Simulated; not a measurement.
Method: DFT PBE, scalar-relativistic, plane waves, PAW. All cells share a 420 eV cutoff and Γ-centred k meshes spaced about 0.3 Å⁻¹ or finer (0.25 for metals, 2π included). No spin polarisation.

All energies are static (0 K, no zero-point motion).

Two relaxed structures of Si2WC3:

1.

```yaml
crystal:
  lattice:
    - [4.91501, -2.83048, 0.00000]
    - [4.91501, 2.83048, 0.00000]
    - [0.00000, 0.00000, 4.82565]
  atoms:
    - { symbol: Si, position: [0.17464, 0.48551, 0.01350] }
    - { symbol: Si, position: [0.82536, 0.51449, 0.51350] }
    - { symbol: Si, position: [0.51449, 0.82536, 0.01350] }
    - { symbol: Si, position: [0.48551, 0.17464, 0.51350] }
    - { symbol: W, position: [0.15214, 0.84786, 0.44381] }
    - { symbol: W, position: [0.84786, 0.15214, 0.94381] }
    - { symbol: C, position: [0.15747, 0.48137, 0.39830] }
    - { symbol: C, position: [0.51863, 0.84253, 0.39830] }
    - { symbol: C, position: [0.78687, 0.21313, 0.40158] }
    - { symbol: C, position: [0.48137, 0.15747, 0.89830] }
    - { symbol: C, position: [0.84253, 0.51863, 0.89830] }
    - { symbol: C, position: [0.21313, 0.78687, 0.90158] }
```

2.

```yaml
crystal:
  lattice:
    - [3.01389, 0.00000, 0.00000]
    - [-1.50694, 2.61010, 0.00000]
    - [0.00000, 0.00000, 8.08897]
  atoms:
    - { symbol: Si, position: [0.00000, 0.00000, 0.89798] }
    - { symbol: Si, position: [0.33333, 0.66667, 0.58313] }
    - { symbol: W, position: [0.00000, 0.00000, 0.20305] }
    - { symbol: C, position: [0.33333, 0.66667, 0.00311] }
    - { symbol: C, position: [0.00000, 0.00000, 0.67062] }
    - { symbol: C, position: [0.33333, 0.66667, 0.35710] }
```

**Question.** Which would you expect to be lower, and how large is the difference?

**Answer.** Cell 2 is lower, by 167 meV/atom. Cell 1 has Si and W ordered on wurtzite sites, space group Cmc2_1 (No. 36), 11.2 Å³/atom and no gap on its mesh; cell 2 has space group P3m1 (No. 156), 10.6 Å³/atom and a gap of 0.76 eV. Counting C atoms around Si and W (those within 1.25 times the shortest such distance or 1.15 times the sum of covalent radii; a plus sign parts nearer from farther groups), cell 1 has Si 4, W 4+1 and cell 2 has Si 4, W 3+3. The denser one is the lower, and pressure would at first widen the difference. Even the lower one lies +0.14 eV/atom against the reference forms of the elements (uncorrected), so neither is stable at this level. Both come from trial cells of a structure search.

These runs have no spin–orbit coupling, which can matter for W. Kohn–Sham gaps at this level usually fall short of measured ones. With atoms moved at random, cell 2 came back. Cell 1 had no clear such test and can be a saddle point.

Wall time of the runs, where recorded: PBE cell relaxation (2 runs, 6 to 12 atoms), 22 s to 2.4 min each on one thread; PBE phonon run, 4.8 min on 3 threads. They ran on Intel Xeon 6975P-C (Granite Rapids). Launch command of the longest: `dft run input.yaml --threads 3 --pin off --max-ram 7680MiB --backend cpu --events-out ev --progress --plain --runs-dir out`. The times give a sense of scale, and aren't a controlled comparison. The hosts were shared, and the program was a development build.
